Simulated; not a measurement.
All numbers below come from an electronic-structure code, DFT PBE, scalar-relativistic, plane waves, PAW. All cells share a 420 eV cutoff and Γ-centred k meshes spaced about 0.3 Å⁻¹ or finer (0.25 for metals, 2π included). No spin polarisation.

This relaxed Be2CdO3 cell comes from a structure search over trial cells.

```cif
data_structure
_symmetry_space_group_name_H-M 'Cmc2_1'
_symmetry_Int_Tables_number 36
_cell_length_a 9.0938
_cell_length_b 5.1898
_cell_length_c 4.7272
_cell_angle_alpha 90.000
_cell_angle_beta 90.000
_cell_angle_gamma 90.000
_cell_volume 223.10
loop_
_atom_site_label
_atom_site_type_symbol
_atom_site_symmetry_multiplicity
_atom_site_Wyckoff_symbol
_atom_site_fract_x
_atom_site_fract_y
_atom_site_fract_z
_atom_site_occupancy
Be1 Be 8 b 0.82016 0.34541 0.49643 1
Cd1 Cd 4 a 0.00000 0.81119 0.51296 1
O1 O 8 b 0.78917 0.62996 0.64741 1
O2 O 4 a 0.00000 0.25309 0.53966 1
```

Problem. Does it survive phonon and random-displacement tests?

Solution. As far as tested, yes. The phonons at Γ show no imaginary mode. After random moves of the atoms it relaxes back. Other q points weren't tested. The optical modes at Γ run from 109 to 774 cm⁻¹ without the long-range field that lifts LO modes in polar insulators. Around Be lie 4 O at 1.66–1.72 Å; around Cd lie 4 O at 2.23–2.30 Å and 1 O at 2.51 Å; around O on a site of symmetry 1 lie 3 Be at 1.66–1.68 Å and 1 Cd at 2.23 Å; around O on a site of symmetry m lie 2 Be at 1.72 Å, 2 Cd at 2.26–2.30 Å and 1 Cd at 2.51 Å.

Wall times, where recorded: PBE cell relaxation (12 atoms), 2 min on one thread; PBE phonon run, 7.3 min on 3 threads. They ran on Intel Xeon Platinum 8259CL (Skylake/Cascade Lake). Launch command of the longer: `dft run input.yaml --threads 3 --pin off --max-ram 7680MiB --backend cpu --events-out ev --progress --plain --runs-dir out`. Each time covers all that its run computed. The hosts were shared, so the times are rough. The program was a development build.
